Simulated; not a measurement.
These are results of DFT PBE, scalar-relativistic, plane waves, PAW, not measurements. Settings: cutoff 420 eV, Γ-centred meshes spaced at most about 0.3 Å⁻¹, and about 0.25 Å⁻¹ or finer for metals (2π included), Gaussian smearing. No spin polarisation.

Each guess is relaxed in cell and atoms at zero pressure, on a coarse mesh first where it starts far from rest and then on a converged one. The steps can't lower the symmetry of the start, but it can rise. Energies are static (0 K, no zero-point motion).

Two unrelaxed guesses for SiBr5:

A.

```
Si Br
1.0
    -3.34552    3.40575    4.04536
     3.34552   -3.40575    4.04536
     3.34552    3.40575   -4.04536
Si Br
1 5
Direct
  0.00000 0.00000 0.00000
  0.00000 0.50000 0.50000
  0.56784 0.34303 0.22481
  0.88177 0.65697 0.22481
  0.11823 0.34303 0.77519
  0.43216 0.65697 0.77519
```

B.

```
Si Br
1.0
     0.00000    4.54156    4.54156
     4.54156    0.00000    4.54156
     4.54156    4.54156    0.00000
Si Br
1 5
Direct
  0.00000 0.00000 0.00000
  0.75000 0.75000 0.75000
  0.37500 0.37500 0.87500
  0.37500 0.87500 0.37500
  0.87500 0.37500 0.37500
  0.37500 0.37500 0.37500
```

**Question.** Do they relax into the same structure? If not, which is lower?

**Answer.** No. A ends lower, by 1.06 eV/atom. A: Immm at 30.7 Å³/atom → Immm at 39.5 Å³/atom; B: F-43m at 31.2 Å³/atom → F-43m at 27.3 Å³/atom. Counting Br atoms around Si (those within 1.25 times the shortest such distance or 1.15 times the sum of covalent radii, 1.27 where that leaves under three; a plus sign parts nearer from farther groups; the shortest distance is added where it exceeds 1.18 times the sum of covalent radii), the end of A has Si 4+2 and the end of B has Si 16 from 3.6 Å. End of A. Conventional cell: a = 5.288 Å, b = 6.795 Å, c = 13.194 Å. Si has 4 Br at 2.33 Å and 2 Br at 2.64 Å; Br on a site of symmetry mmm is surrounded by 2 Si at 2.64 Å; around Br on a site of symmetry m lies 1 Si at 2.33 Å. End of B. Conventional cell: a = 8.685 Å. Si has 16 Br at 3.60–3.76 Å (long against the sum of covalent radii); Br on a site of symmetry -43m is surrounded by 12 Br at 3.60 Å and 4 Si at 3.76 Å (long against the sum of covalent radii); Br on a site of symmetry 3m has 6 Br at 3.07 Å, 3 Br at 3.60 Å and 3 Si at 3.60 Å.

Ends held by symmetry can be saddle points. Neither end is the lowest form computed: that has space group P-3m1 (No. 164) and lies 0.35 eV/atom below the better end. Weakly bound directions are ill-defined at this level, which has no dispersion term (Immm), and this can change margins and order among such cells. In Immm, F-43m an odd number of electrons in the primitive cell allows no gap without spin; a larger cell or a magnetic state could open one. Si stands nearly free of neighbours here, and without spin polarisation the energy of such atoms comes out too high. Some structure types and database cells were kept out of the candidates from the start, so a known form may be missing.
